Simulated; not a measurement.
input.yaml

```yaml
crystal:
  lattice:
    - [0.0, 2.0865633525, 2.0865633525]
    - [2.0865633525, 0.0, 2.0865633525]
    - [2.0865633525, 2.0865633525, 0.0]
  atoms:
    - { symbol: Nb, position: [0.0, 0.0, 0.0] }
hamiltonian:
  xc: pbesol
  pseudopotentials:
    kind: paw
    paw:
      Nb: "pseudopotentials/Nb.paw"
basis:
  ecutwfc: 420
  fft_grid_basis: typed
kpoints:
  mp_grid: { grid: [21, 21, 21], shift: [0, 0, 0] }
magnetization:
  spin_polarized: false
scf:
  occupations: { method: fermi_dirac, width: 0.1 }
```

and its output:

```
Warning: the record states the generating functional pbe (its physics header spells it `PBE`), which answers neither for hamiltonian.xc's functional nor for the pbesol family's — results may be inconsistent (PPs are generated against a specific XC)
Engine: dft, aarch64-unknown-linux-gnu
Pseudopotentials: kind: paw
Pseudopotential: Nb, paw, valence charge 13, recommended cutoff 420 eV (normal) 
Functional definition: PBEsol
  exchange = pbesol_x
  correlation = pbesol_c
Crystal: 1 atoms, lattice volume = 18.169 Å³
Basis set: ecut = 420 eV, 339 PW (Γ)
Bands: 11, of which v1, the nominal top of the filled ones, is band 7 counted from 1 (6 counted from 0)
Symmetry: 48 space group operations
Space group: Fm-3m (ITA 225), of the structure as read, at distance tolerance 2.6e-5 Å
k-points: 286 of 9261
Non-local potential: Nb, projectors of the file, l = 0: 3, l = 1: 2, l = 2: 2, l = 3: 1
PAW form: soft (Blöchl's): semilocal exchange-correlation on the pseudo side does not see the compensation charge
PAW frozen core: Nb, regenerated for the run's functional, and the local potential with it (the file was generated under x = pbe(κ = 0.804, μ = 0.2195149727645171), c = pbe(β = 0.06672455060314922))
PAW one-centre angular grid: Nb, 590 points (default); XC on 64 Gauss nodes
Initial density: superposition of atomic densities (neutral atoms: chi_scale 0, normalization atom), corrected by the library's trained network
Initial wavefunctions: pseudopotential atomic-orbital guess
Functional: x = pbesol(κ = 0.804, μ = 0.12345679012345678), c = pbesol(β = 0.046)
SCF iter   1: F=—  HF=-4495.129779 eV  |F-HF|=—  |Δ(HF+E_count)|=         —  Δρ=4.35e-3  dr2=1.57e-3  ethr=1.77e-3  ⟨swp⟩=5.0  Hψ=18325  notcnv=0
SCF iter   2: F=—  HF=-4495.129462 eV  |F-HF|=—  |Δ(HF+E_count)|=   3.17e-4  Δρ=2.04e-3  dr2=1.93e-4  ethr=1.21e-5  ⟨swp⟩=2.3  Hψ=6696  notcnv=0
SCF iter   3: F=—  HF=-4495.129470 eV  |F-HF|=—  |Δ(HF+E_count)|=   8.41e-6  Δρ=5.91e-4  dr2=1.72e-5  ethr=1.49e-6  ⟨swp⟩=1.0  Hψ=3151  notcnv=0
SCF iter   4: F=—  HF=-4495.129473 eV  |F-HF|=—  |Δ(HF+E_count)|=   3.28e-6  Δρ=4.50e-5  dr2=1.35e-7  ethr=1.32e-7  ⟨swp⟩=1.8  Hψ=4576  notcnv=0
iter 5 did not close the SCF: its close was put off for the readings that it lacked (scf_convergence_deferred on its scf_iter line)
SCF iter   5: F=-4495.129473 eV  HF=-4495.129473 eV  |F-HF|=8.73e-10  |Δ(HF+E_count)|=   2.05e-8  Δρ=5.11e-6  dr2=1.64e-9  ethr=1.04e-9  ⟨swp⟩=2.1  Hψ=4996  notcnv=0
SCF iter   6: F=-4495.129473 eV  HF=-4495.129473 eV  |F-HF|=1.91e-11  |Δ(HF+E_count)|=  5.12e-10  Δρ=8.00e-7  dr2=3.69e-11  ethr=1.26e-11  ⟨swp⟩=1.0  Hψ=9376  notcnv=0
SCF 1 converged in 6 iterations: F = -4495.129473 eV  dr2 = 3.69e-11
SCF converged after 6 iterations
Free energy (F): -4495.129473 eV
Harris-Foulkes:  -4495.129473 eV  (|F-HF|=1.91e-11)
Internal energy: -4495.079957 eV  (E = F + TS)
E sigma→0 (E₀):  -4495.104715 eV
Entropy (-TS):   -0.049516 eV (-49.516 meV/atom)
Fermi energy:    17.837006 eV
--- Per-component energies (eV) ---
  E_band       = -70.633243
  E_kinetic    = 395.020397
  E_local      = -699.793176  (includes V_loc(G=0)·N_el)
  E_nonlocal   = 121.526735
  E_hartree    = 216.955760
  E_xc         = -174.400465
  E_vxc        = -212.386589  (∫ρ·V_xc dr)
  E_paw        = -3017.757066  (= ΣΔE_a)
  E_vpaw       = -108.912051  (= ΣTr[D̂ρ^β])
  E_aug_tail   = 0.000008  (compensation charges beyond the density's cutoff)
  E_ewald      = -1336.820858
  E_core_change = 0.188709  (= ΣΔE_core)
  E_smearing   = -0.049516  (= −TS)
  E_closure    = 0.000000  (closes the sum)
  Σ components = -4495.129473   (vs F -4495.129473, Δ=0.00e0)
```

Time and hardware: the run behind this took 1.4 s of wall time on 2 threads (processor not recorded). The program was a development build.
